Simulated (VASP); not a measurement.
Crystal: BaO.

```
Ba O
1.0
     3.94621    0.00000    0.00000
     0.00000    3.94621    0.00000
     0.00000    0.00000    5.63549
Ba O
2 2
Cartesian
  0.0000 0.0000 0.0000
  1.9731 1.9731 2.8177
  1.9731 1.9731 0.0000
  0.0000 0.0000 2.8177
```

The cell was built by a generator and isn't the measured one.

Base run:

| Property | Result |
| --- | --- |
| Program | VASP 6.6.1 |
| Functional | PBE |
| Potentials or basis | VASP PAW PBE potentials, release 64 (Ba_sv, O) |
| Cutoff | 520 eV |
| k mesh | 6 × 6 × 5 |
| Occupations | gaussian, width 0.02 eV |
| Spin | no spin polarisation |

Its results: band gap on the k mesh 2.05 eV.

After a change of settings the same cell gave: band gap on the k mesh 4.14 eV. Which change was it?
A. functional from PBE to PBE0; k mesh from 6 × 6 × 5 to 5 × 5 × 3
B. functional from PBE to HSE06; k mesh from 6 × 6 × 5 to 5 × 5 × 4
C. further incar settings from ALGO = Normal; EDIFF = 1e-06; NBANDS = 24 to ALGO = Normal; EDIFF = 1e-06

A.

Caveats: spin-orbit coupling is left out, which moves the levels of the heavy elements.

Timing: 5 timed runs behind this (inputs of 4 atoms) needed 44 s to 2.6 h of wall time each (median 22 min), on one MPI rank of Intel Xeon Platinum 8488C (Sapphire Rapids). For example: PBE band structure, 2.7 min; HSE06 band structure, 2.6 h. This isn't a like-for-like benchmark. The hosts were shared, so the times are rough.
